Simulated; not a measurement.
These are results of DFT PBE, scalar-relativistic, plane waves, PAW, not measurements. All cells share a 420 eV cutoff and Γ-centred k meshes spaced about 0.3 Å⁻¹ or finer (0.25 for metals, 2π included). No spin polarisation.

Relaxed structures of Bi2Te5, with energies over the first row. Coordination counts Te atoms around Bi (those within 1.25 times the shortest such distance or 1.15 times the sum of covalent radii).

```tsv
#	form	sites	V (Å³/atom)	coordination	ΔE (meV/atom)
1	R-3m	Bi 6c; Te 6c, 3a, 6c	34.1	Bi 6	0
2	R-3m	Bi 6c; Te 3a, 6c, 6c	34.3	Bi 6	2
3	R-3m	Bi 6c; Te 6c, 6c, 3a	36.3	Bi 6	17
```

A further structure, relaxed alike:

```xyz
7
Lattice="-4.0807 4.0807 4.0677 4.0807 -4.0807 4.0677 4.0807 4.0807 -4.0677" Properties=species:S:1:pos:R:3 pbc="T T T"
Bi    4.0807    0.0000    2.0338
Bi    0.0000    4.0807    2.0338
Te    1.7111    5.6536    0.0000
Te    2.3695   -1.5730    4.0677
Te    1.5730    2.3695    4.0677
Te    2.5077    1.7111    0.0000
Te    0.0000    0.0000    0.0000
```

Question: Where does it fall in the ranking, and at what energy?

Answer: It is the highest, 63 meV/atom above row 1, with space group I4/m (No. 87) and 38.7 Å³/atom. Counting Te atoms around Bi, this cell has Bi 4 and row 1 has Bi 6. This cell holds Te–Te units of three or more atoms (shortest 3.04 Å); in row 1 the shortest Te–Te distance is 3.06 Å, near bonding range too. Bi is surrounded by 4 Te at 3.09 Å; Te on a site of symmetry m has 1 Te at 3.04 Å and 2 Bi at 3.09 Å; Te on a site of symmetry 4/m has 4 Te at 3.04 Å.

The k mesh leaves some 4 meV/atom of noise in the energy of each metallic cell. No dispersion correction is applied, so the spacing and binding between layers, chains or molecules are poorly described (R-3m at 34.3 Å³/atom, R-3m at 36.3 Å³/atom), and this can change margins and order among such cells. These runs have no spin–orbit coupling, which can matter for Bi and Te. Cells relaxed within their symmetry can be saddle points.

Timing: 4 of the runs behind this (PBE cell relaxation; inputs of 7 atoms) needed 2 to 14 min of wall time each, on 1 to 4 threads of AMD EPYC 7R43 (Zen 3). Launch command of the longest: `dft run input.yaml --threads 1 --pin off --max-ram 2560MiB --backend cpu --events-out ev --progress --plain --runs-dir out`. The hosts were shared with other jobs. The program was a development build.
